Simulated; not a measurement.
input.yaml

```yaml
crystal:
  lattice:
    - [0.0, 3.7652819283, 3.7652819283]
    - [3.7652819283, 0.0, 3.7652819283]
    - [3.7652819283, 3.7652819283, 0.0]
  atoms:
    - { symbol: Hg, position: [0.125, 0.125, 0.125] }
    - { symbol: Hg, position: [0.875, 0.875, 0.875] }
hamiltonian:
  xc: pbe
  pseudopotentials:
    kind: paw_fr
    paw:
      Hg: "pseudopotentials/Hg.paw"
basis:
  ecutwfc: 420
  fft_grid_basis: typed
kpoints:
  mp_grid: { grid: [7, 7, 7], shift: [0, 0, 0] }
magnetization:
  noncollinear: true
  spin_orbit: true
scf:
  occupations: { method: fermi_dirac, width: 0.1 }
```

Terminal output

```
Engine: dft, x86_64-unknown-linux-gnu
Pseudopotentials: kind: paw_fr
Pseudopotential: Hg, paw_fr, valence charge 20, recommended cutoff 420 eV (normal) 
Functional definition: PBE
  parameter kappa = 0.804
  parameter beta = 0.06672455060314922
  exchange = pbe_x(kappa = kappa, mu = beta*pi^2/3)
  correlation = pbe_c(beta = beta)
non-collinear run that drives no moment, with spin-orbit: no starting moment large enough to seed its density (crystal.atoms[].spin), no starting occupations that ask for one, no magnetisation constraint and no magnetic field, so the semilocal B_xc is pinned to zero
Crystal: 2 atoms, lattice volume = 106.763 Å³
Basis set: ecut = 420 eV, 2085 PW (Γ)
Bands: 48, of which v1, the nominal top of the filled ones, is band 40 counted from 1 (39 counted from 0)
Symmetry: 48 space group operations + 48 with time reversal
Magnetic group: BNS 227.129 (UNI 1631), of the structure as read, at distance tolerance 4.7e-5 Å
k-points: 20 of 343
Projection manifold: j_resolved (fully-relativistic pseudo-atomic orbitals)
Non-local potential: Hg, projectors of the file, l = 0: 3, l = 1: 4, l = 2: 4, l = 3: 2
PAW form: soft (Blöchl's): semilocal exchange-correlation on the pseudo side does not see the compensation charge
PAW one-centre angular grid: Hg, 590 points (default); XC on 64 Gauss nodes
Initial density: superposition of atomic densities (chi_scale 0.1, normalization cell)
Initial wavefunctions: pseudopotential atomic-orbital guess
Functional: x = pbe(κ = 0.804, μ = 0.2195149727645171), c = pbe(β = 0.06672455060314922)
SCF iter   1: F=—  HF=-27707.861747 eV  |F-HF|=—  |Δ(HF+E_count)|=         —  Δρ=5.42e-3  dr2=4.07e-2  dr2_m=0.00e0 (ungated)  ethr=3.10e-3  |M|=0.00e0 ∫|m|=0.00e0 μB  |m|>n=0.0e0 m-floor=0.0e0 τ_xc=0.0e0  β_m=0.30  ⟨swp⟩=8.2  Hψ=2173  notcnv=0
SCF iter   2: F=—  HF=-27707.855298 eV  |F-HF|=—  |Δ(HF+E_count)|=   6.45e-3  Δρ=2.85e-3  dr2=9.60e-3  dr2_m=0.00e0 (ungated)  ethr=1.02e-4  |M|=0.00e0 ∫|m|=0.00e0 μB  |m|>n=0.0e0 m-floor=0.0e0 τ_xc=0.0e0  β_m=0.44  ⟨swp⟩=2.7  Hψ=803  notcnv=0
SCF iter   3: F=—  HF=-27707.855309 eV  |F-HF|=—  |Δ(HF+E_count)|=   1.17e-5  Δρ=9.07e-4  dr2=4.84e-4  dr2_m=0.00e0 (ungated)  ethr=2.40e-5  |M|=0.00e0 ∫|m|=0.00e0 μB  |m|>n=0.0e0 m-floor=0.0e0 τ_xc=0.0e0  β_m=0.58  ⟨swp⟩=2.0  Hψ=716  notcnv=0
SCF iter   4: F=—  HF=-27707.855624 eV  |F-HF|=—  |Δ(HF+E_count)|=   3.15e-4  Δρ=2.84e-4  dr2=9.11e-5  dr2_m=0.00e0 (ungated)  ethr=1.21e-6  |M|=0.00e0 ∫|m|=0.00e0 μB  |m|>n=0.0e0 m-floor=0.0e0 τ_xc=0.0e0  β_m=0.64  ⟨swp⟩=2.0  Hψ=790  notcnv=0
SCF iter   5: F=—  HF=-27707.855564 eV  |F-HF|=—  |Δ(HF+E_count)|=   6.08e-5  Δρ=7.21e-5  dr2=7.53e-6  dr2_m=0.00e0 (ungated)  ethr=2.28e-7  |M|=0.00e0 ∫|m|=0.00e0 μB  |m|>n=0.0e0 m-floor=0.0e0 τ_xc=0.0e0  β_m=0.67  ⟨swp⟩=2.0  Hψ=716  notcnv=0
SCF iter   6: F=—  HF=-27707.855561 eV  |F-HF|=—  |Δ(HF+E_count)|=   2.50e-6  Δρ=9.43e-6  dr2=1.01e-7  dr2_m=0.00e0 (ungated)  ethr=1.88e-8  |M|=0.00e0 ∫|m|=0.00e0 μB  |m|>n=0.0e0 m-floor=0.0e0 τ_xc=0.0e0  β_m=0.76  ⟨swp⟩=2.1  Hψ=717  notcnv=0
SCF iter   7: F=-27707.855561 eV  HF=-27707.855561 eV  |F-HF|=1.56e-9  |Δ(HF+E_count)|=   3.84e-8  Δρ=1.48e-6  dr2=2.09e-9  dr2_m=0.00e0 (ungated)  ethr=2.50e-10  |M|=0.00e0 ∫|m|=0.00e0 μB  |m|>n=0.0e0 m-floor=0.0e0 τ_xc=0.0e0  ⟨swp⟩=3.0  Hψ=996  notcnv=0
SCF 1 converged in 7 iterations: F = -27707.855561 eV  dr2 = 2.09e-9
SCF converged after 7 iterations
Magnetization: |M| = 0.0000 μB,  M = (+0.0000, +0.0000, +0.0000) μB
Absolute magnetization: 0.0000 μB (∫|m|)
  site 0: m = (+0.0000, +0.0000, +0.0000) μB, |m| = 0.0000 μB  (R = 1.35 Å)
  site 1: m = (+0.0000, +0.0000, +0.0000) μB, |m| = 0.0000 μB  (R = 1.35 Å)
Free energy (F): -27707.855561 eV
Harris-Foulkes:  -27707.855561 eV  (|F-HF|=1.56e-9)
Internal energy: -27707.848465 eV  (E = F + TS)
E sigma→0 (E₀):  -27707.852013 eV
Entropy (-TS):   -0.007097 eV (-3.548 meV/atom)
Fermi energy:    4.757704 eV
--- Per-component energies (eV) ---
  E_band       = -1188.122814
  E_kinetic    = 1211.072234
  E_local      = -7928.179622  (includes V_loc(G=0)·N_el)
  E_nonlocal   = 114.806160
  E_hartree    = 3407.177016
  E_xc         = -440.781909
  E_vxc        = -523.977602  (∫ρ·V_xc dr)
  E_paw        = -19951.775492  (= ΣΔE_a)
  E_vpaw       = -876.195004  (= ΣTr[D̂ρ^β])
  E_aug_tail   = 0.001762  (compensation charges beyond the density's cutoff)
  E_ewald      = -4120.168613
  E_smearing   = -0.007097  (= −TS)
  E_closure    = -0.000000  (closes the sum)
  Σ components = -27707.855561   (vs F -27707.855561, Δ=0.00e0)
```

Command:

```sh
dft run input.yaml --threads 1 --pin off --max-ram 3584MiB --backend cpu --events-out ev --progress --plain --runs-dir out
```

On 1 thread of Intel(R) Xeon(R) Platinum 8259CL CPU @ 2.50GHz (Skylake/Cascade Lake) (shared host) this took about 12 s of wall time and 11 s of CPU time.
